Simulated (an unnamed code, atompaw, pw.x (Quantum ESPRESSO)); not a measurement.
# Equation-of-state test of one PAW (atompaw) potential (magnesium)

atompaw 4.2.0.5 input, output lines left out:

```
Mg 12
GGA-PBESOL scalarrelativistic loggrid 1500 logderivrange -2 5 176
3 3 0 0 0 0
3 1 0
0 0 0
c
c
v
c
v
2
3.74 3.74 3.06 3.62
y
4.65
n
y
1.85
n
y
0.25
n
bloechl besselshape
3 -0.5 troulliermartins
```

Crystal test: fcc Mg in pw.x 7.5, no spin, 13³ k-points, Fermi–Dirac smearing 0.01 Ry, cutoffs 40/400 Ry. The reference is all-electron LAPW (unnamed code) with the same functional, mesh and smearing; V0 and B0 come from Birch–Murnaghan fits to the pressures at five volumes. Errors are pseudo minus all-electron; Δ is the rms difference of the E(V) curves that follow from these fits, minima aligned, over ±6 % about the mean V0. Mesh and smearing are coarse, so the numbers serve the comparison and aren't converged zero-temperature values; the lattice is a test structure that the element need not adopt.

| V (Å³/atom) | P all-electron (GPa) | P pseudo (GPa) |
| --- | --- | --- |
| 21.593 | 2.02 | 1.81 |
| 22.161 | 0.93 | 0.71 |
| 22.729 | -0.03 | -0.26 |
| 23.297 | -0.89 | -1.10 |
| 23.865 | -1.64 | -1.85 |

All-electron: a0 = 4.495 Å (V0 = 22.71 Å³/atom), B0 = 36.4 GPa.

Pseudopotential: mean pressure error (GPa): -0.22; a0 (Å): 4.486; a0 error (%): -0.20; B0 error (%): +2.4; Δ (meV/atom): 1.1. The largest radius (3.74 bohr) exceeds half the bond length (3.00 bohr), so the spheres overlap, which is one possible source of error among others.

At the middle volume, how do free energy and pressure move when the wave cutoff is lowered (ecutrho held at 400 Ry)?

| cutoff (Ry) | shift of F (meV/atom) | shift of P (GPa) |
| --- | --- | --- |
| 18 | +0.1 | -0.00 |
| 24 | +0.0 | -0.00 |
| 32 | +0.0 | +0.00 |

The run at the middle volume (84 k-points, 5 iterations) took about 9.4 s on one core of a shared host (Intel(R) Xeon(R) Platinum 8259CL CPU @ 2.50GHz, 96 threads, 755 GiB, load 55).
